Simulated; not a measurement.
LiF single point

The input, for the program (plane waves, PAW):

```yaml
crystal:
  lattice:
    - [5.12494951, 0.01147111, -0.00732279]
    - [0.01015132, 4.52107225, 0.00371239]
    - [0.67111015, 0.00832463, 8.36359358]
  atoms:
    - { symbol: Li, position: [0.881743, 0.393597, 0.346379] }
    - { symbol: Li, position: [0.593669, 0.90116, 0.184083] }
    - { symbol: Li, position: [0.111492, 0.645602, 0.647766] }
    - { symbol: Li, position: [0.392155, 0.118049, 0.837405] }
    - { symbol: Li, position: [0.180895, 0.652618, 0.031183] }
    - { symbol: Li, position: [0.328943, 0.122166, 0.495835] }
    - { symbol: Li, position: [0.801147, 0.367046, 0.966837] }
    - { symbol: Li, position: [0.69301, 0.856424, 0.520574] }
    - { symbol: F, position: [0.064019, 0.867443, 0.285087] }
    - { symbol: F, position: [0.442035, 0.364839, 0.216176] }
    - { symbol: F, position: [0.966683, 0.07673, 0.701073] }
    - { symbol: F, position: [0.538356, 0.561143, 0.787001] }
    - { symbol: F, position: [0.19776, 0.160316, 0.112453] }
    - { symbol: F, position: [0.302718, 0.651424, 0.392147] }
    - { symbol: F, position: [0.815914, 0.843592, 0.867298] }
    - { symbol: F, position: [0.700462, 0.321045, 0.622218] }
kpoints:
  mp_grid: { grid: [4, 4, 2], shift: [0.5, 0.0, 0.0] }
magnetization:
  spin_polarized: false
scf:
  occupations: { method: fermi_dirac }
  lower_state_search: "off"
  max_iter: 200
hamiltonian:
  pseudopotentials: { kind: paw }
  xc: r2scan
basis:
  ecutwfc: 500
  fft_grid_basis: typed
output:
  forces: true
  stress: true
  eigenvalues: true
  populations: true
  elf: true
  write_potential: true
  volumetric_format: npy
  dos:
    e_range: [-12, 8]
    de: 0.05
    projected: { site_lists: { F: [F], Li: [Li] } }
checkpoint:
  read: saved_state
```

Launched with:

```sh
dft run input.yaml --threads 1 --pin off --max-ram 2560MiB --backend cpu --events-out ev --progress --plain --runs-dir out
```

The saved state is an earlier solution for the same cell, perhaps on another mesh. 

Excerpt of what it printed:

```
Free energy (F): -8121.6876 eV
Harris-Foulkes:  -8121.6876 eV  (|F-HF|=9.94e-9)
Internal energy: -8121.6874 eV  (E = F + TS)
E sigma→0 (E₀):  -8121.6875 eV
Entropy (-TS):   -0.0002 eV (-0.013 meV/atom)
Fermi energy:    3.1974 eV
--- Per-component energies (eV) ---
  E_band       = -1119.9332
  E_kinetic    = 1841.7516
  E_local      = -6722.9615  (includes V_loc(G=0)·N_el)
  E_nonlocal   = 315.8902
  E_hartree    = 2550.8053
  E_xc         = -720.2441
  E_vxc        = -1056.0177  (∫ρ·V_xc dr)
  E_paw        = -1795.4094  (= ΣΔE_a)
  E_vpaw       = -678.2696  (= ΣTr[D̂ρ^β])
  E_aug_tail   = 0.0073  (compensation charges beyond the density's cutoff)
  E_vtau       = 78.0522  (kinetic-family band-sum trace: ∫τ·v_τ [+ j·A + Jᵃ·Aᵃ] dr)
  E_ewald      = -3591.2756
  E_core_change = -0.2511  (= ΣΔE_core)
  E_smearing   = -0.0002  (= −TS)
--- Stress (GPa, compression-positive) ---
        5.7651      -1.0511       6.1150
       -1.0511       0.7149      -0.7956
        6.1150      -0.7956       6.4965
  P = ⅓ Tr σ = 4.3255 GPa (43.255 kbar)
--- Löwdin populations: 16 sites ---
  site symbol       q [e]
     0     Li      2.2578
     1     Li      2.2530
     2     Li      2.2469
     3     Li      2.2471
     4     Li      2.2479
     5     Li      2.2569
     6     Li      2.2446
     7     Li      2.2524
     8      F      7.6624
     9      F      7.6623
    10      F      7.6600
    11      F      7.6795
    12      F      7.6657
    13      F      7.6630
    14      F      7.6702
    15      F      7.6551
  spilling = 0.0084 (of n_electrons = 80.0000)
```

Origin: a known structure type with other elements, at an estimated volume, so it need not be a known compound. Caveats: atoms or cell far from equilibrium.

(1) How long did it run, and on what?

Results:

(1) It took 25 s on 1 thread of Intel(R) Xeon(R) 6975P-C (Granite Rapids), with other jobs on the host, peak memory 0.81 GiB, starting from a saved density.
